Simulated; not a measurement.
**Relaxing vanadium (A15)**

Level of theory: DFT, BLYP, plane waves (420 eV) with PAW, scalar-relativistic. (PAW data from PBE, frozen cores regenerated.)

k-point mesh 5×5×5, Fermi-Dirac smearing 0.1 eV, no spin polarisation. Cell and atoms relax.

Starting structure:

```yaml
crystal:
  lattice:
    - [4.8003007812, 0.0, 0.0]
    - [0.0, 4.8003007812, 0.0]
    - [0.0, 0.0, 4.8003007812]
  atoms:
    - { symbol: V, position: [0.0, 0.0, 0.0] }
    - { symbol: V, position: [0.5, 0.5, 0.5] }
    - { symbol: V, position: [0.25, 0.0, 0.5] }
    - { symbol: V, position: [0.75, 0.0, 0.5] }
    - { symbol: V, position: [0.5, 0.25, 0.0] }
    - { symbol: V, position: [0.5, 0.75, 0.0] }
    - { symbol: V, position: [0.0, 0.5, 0.25] }
    - { symbol: V, position: [0.0, 0.5, 0.75] }
hamiltonian:
  xc: blyp
  pseudopotentials:
    kind: paw
    paw:
      V: "pseudopotentials/V.paw"
basis:
  ecutwfc: 420
  fft_grid_basis: typed
kpoints:
  mp_grid: { grid: [5, 5, 5], shift: [0, 0, 0] }
magnetization:
  spin_polarized: false
scf:
  occupations: { method: fermi_dirac, width: 0.1 }
relax:
  max_steps: 60
  f_tol: 0.01
  cell: {}
output:
  write_density: true
  write_potential: true
  elf: true
  volumetric_format: npy
```

The pressure at the start is 3.6 GPa. By how much does the volume change?

From 13.83 to 14.11 Å³ per atom, 2.1 %. The final cell has a = 4.833 Å.

How much energy does the relaxation gain?

3.2 meV per atom.

Path of the relaxation (the plane waves are chosen anew near the end, which can shift the energy a little):

```tsv
step	E − E(final) (meV/atom)	V (Å³/atom)	P (GPa)	max force (eV/Å)
0	3.16	13.827	3.59	0.000
1	0.27	14.167	-0.65	0.000
2	0.13	14.114	-0.02	0.000
3	0.00	14.114	0.00	0.000
```

Time and hardware: the BLYP relaxation behind this (8 atoms in its input) needed 5 s on 4 threads of Arm Neoverse V2, with a peak memory of 0.51 GiB. Launch command: `dft run input.yaml --threads 4 --pin off --max-ram 8192MiB --backend cpu --events-out ev --progress --plain --runs-dir out`. The host was shared, so the time is rough. The program was a development build.
